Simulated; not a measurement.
**Formation energy of ThCr2Si2-type CaFe2P2**

Computed with an electronic-structure code (plane waves, PAW, 420 eV cutoff): PBE, scalar-relativistic, collinear spin, 10×10×10 k-mesh, Gaussian smearing of 0.05 eV; PAW files: the program's generated set soft_2.

The start was a prototype's sites filled with these elements; the Crystallography Open Database holds the compound in this structure.

The structure is tetragonal, space group I4/mmm (No. 139). The conventional cell has a = 3.827 Å, b = 3.827 Å, c = 9.915 Å, α = 90.00°, β = 90.00°, γ = 90.00°. Ca (site symmetry 4/mmm) is surrounded by 8 P at 3.04 Å and 8 Fe at 3.13 Å. Fe (site symmetry -4m2) is surrounded by 4 P at 2.20 Å. Around P (site symmetry 4mm) lie 4 Fe at 2.20 Å. (Neighbours are counted to 15 % beyond the shortest distance.)

The elements were computed in their standard states with the same datasets, cutoff and functional. Absolute energies hang on the potentials; compare differences alone.

Energy of the relaxed cell (5 atoms, smearing extrapolated to zero): -12293.516 eV. Elements, in eV/atom: Ca -1816.860, Fe -4480.485, P -755.674.

Problem. What is the formation energy?

Solution. [-12293.516 − (1 × -1816.860 + 2 × -4480.485 + 2 × -755.674)] / 5 = -0.87 eV/atom, or -84 kJ per mole of atoms.

The value is for 0 K, without zero-point energy. A negative value shows stability against the elements alone, not against other compounds or structures.

Time and hardware: the run behind this (5 atoms in its input, 3 SCF iterations) took 63 s of wall time on 4 threads of AMD EPYC 7R43 (Zen 3), with a peak memory of 1.3 GiB. Launch command: `dft run input.yaml --threads 4 --pin off --max-ram 7168MiB --backend cpu --events-out ev --progress --plain --runs-dir out`. The host was shared, and the program was a development build.
